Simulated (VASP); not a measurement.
Set up this calculation in VASP 6.6.1, as the native input.

```yaml
Task: single point
Functional: PBE
Potentials_or_basis: VASP PAW PBE potentials, release 64 (Bi_d, Se)
Cutoff: 520 eV
k_mesh: 10 × 10 × 6
Occupations: fermi-dirac, width 0.1 eV
Spin: no spin polarisation
Dipole_correction: no
Further_INCAR_settings: ALGO = Normal; EDIFF = 1e-07; NBANDS = 20
```

The structure of BiSe2 lies in POSCAR:

```
BiSe2
1.0
    4.0544340000      0.0000000000      0.0000000000
   -2.0272170000      3.5112470000      0.0000000000
    0.0000000000      0.0000000000      6.2102710000
Bi Se
1 2
Direct
    0.0000000000      0.0000000000      0.0000000000
    0.3333300000      0.6666700000      0.2650000000
    0.6666700000      0.3333300000      0.7350000000
```

The cell was built by a generator and needn't be a form met in nature.

One way to write it, as run:

INCAR

```
  PREC = Accurate
  ENCUT = 520
  EDIFF = 1E-7
  ISMEAR = -1
  SIGMA = 0.1
  LREAL = False
  LASPH = True
  NELM = 80
  ALGO = Normal
  ISIF = 2
  LWAVE = False
  LCHARG = True
  GGA = PE
  LELF = True
  LVHAR = True
  NBANDS = 20
```

KPOINTS

```
regular mesh
0
Gamma
  10 10 6
```

Potentials or basis: VASP PAW PBE potentials, release 64 (Bi_d, Se).

Run with:

```sh
$ cat potpaw_PBE.64/Bi_d/POTCAR potpaw_PBE.64/Se/POTCAR > POTCAR
$ mpirun -np 1 vasp_std > vasp.out
```

It gave:

The pressure is 2.4 GPa and the largest force is 0.642 eV/Å. The band gap on the k mesh is none (metal or under the smearing width).

Caveat: spin-orbit coupling is left out, which moves the levels of the heavy elements; this functional lacks dispersion, which binds the layers, so the pressure and a relaxed spacing across them are unreliable.

Wall time 120 s on 1 thread of Intel(R) Xeon(R) 6975P-C (Granite Rapids), on a shared host, peak memory 0.41 GiB.
